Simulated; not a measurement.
The calculation used an electronic-structure code, DFT PBE, scalar-relativistic, plane waves, PAW. Settings: cutoff 420 eV, Γ-centred meshes spaced at most about 0.3 Å⁻¹, and about 0.25 Å⁻¹ or finer for metals (2π included), Gaussian smearing. No spin polarisation.

All energies are static (0 K, no zero-point motion).

Two relaxed structures of BiTe5:

A.

```
Bi Te
1.0
     3.90195    0.00000    0.00000
     0.00000    3.90195    0.00000
     0.00000    0.00000   11.59993
Bi Te
1 5
Cartesian
  1.9510 1.9510 0.0000
  1.9510 1.9510 3.9896
  1.9510 1.9510 7.6103
  0.0000 0.0000 1.8787
  0.0000 0.0000 9.7213
  0.0000 0.0000 5.8000
```

B.

```
Bi Te
1.0
     7.28530    0.00000    0.00000
     0.00000    7.28530    0.00000
     0.00000    0.00000    5.89446
Bi Te
1 5
Direct
  0.50000 0.50000 0.50000
  0.72804 0.00000 0.00000
  0.27196 0.00000 0.00000
  0.00000 0.72804 0.00000
  0.00000 0.27196 0.00000
  0.50000 0.50000 0.00000
```

Question: Which form is favoured at zero pressure, and by what margin per atom?

Answer: A is lower, by 206 meV/atom. A has Bi and Te ordered on bcc sites, space group P4/mmm (No. 123), 29.4 Å³/atom and no gap on its mesh; B has space group P4/mmm (No. 123), 52.1 Å³/atom and no gap. Counting Te atoms around Bi (those within 1.25 times the shortest such distance or 1.15 times the sum of covalent radii; a plus sign parts nearer from farther groups), A has Bi 8+2 and B has Bi 2. B holds Te–Te units of three or more atoms (shortest 2.80 Å); in A the shortest Te–Te distance is 3.30 Å, near bonding range too. Even the lower one lies +0.23 eV/atom against the reference forms of the elements (uncorrected), so neither is stable at this level. Both come from invented guesses. The lowest form computed isn't among them: it has space group P-62m (No. 189), 31.8 Å³/atom and lies 100 meV/atom below the best shown.

No dispersion correction is applied, so the spacing and binding between layers, chains or molecules are poorly described (P4/mmm at 52.1 Å³/atom), and this can change margins and order among such cells. These runs have no spin–orbit coupling, which can matter for Bi and Te. In P4/mmm at 29.4 Å³/atom, P4/mmm at 52.1 Å³/atom an odd number of electrons in the primitive cell allows no gap without spin; a larger cell or a magnetic state could open one. Cells relaxed within their symmetry can be saddle points. Some types were kept out of the candidates beforehand, so the set may lack a known form.

The preference for A over B probably reflects how each structure uses its p electrons. A spreads them over many long, weak contacts in a dense bcc-like packing, with Te–Te distances of 3.30 Å well beyond a normal single bond. B concentrates its bonding in square Te rings and straight Bi–Te chains, with much empty space between them. Neither motif suits the valences: two collinear neighbours leave Bi short of the three bonds it usually forms, while a neutral Te square has to place electrons in antibonding π levels, consistent with its fairly long 2.80 Å edges. Dispersion attraction would probably favour the denser A further, so the order of this pair looks safer than the size of the margin.

A's lead doesn't make it a plausible ground state, as even the lower P-62m form remains above the elements. Because Bi2Te3 is a well-known stable compound, the driving force for decomposition into it and tellurium should be larger than the comparison with the elements alone suggests.
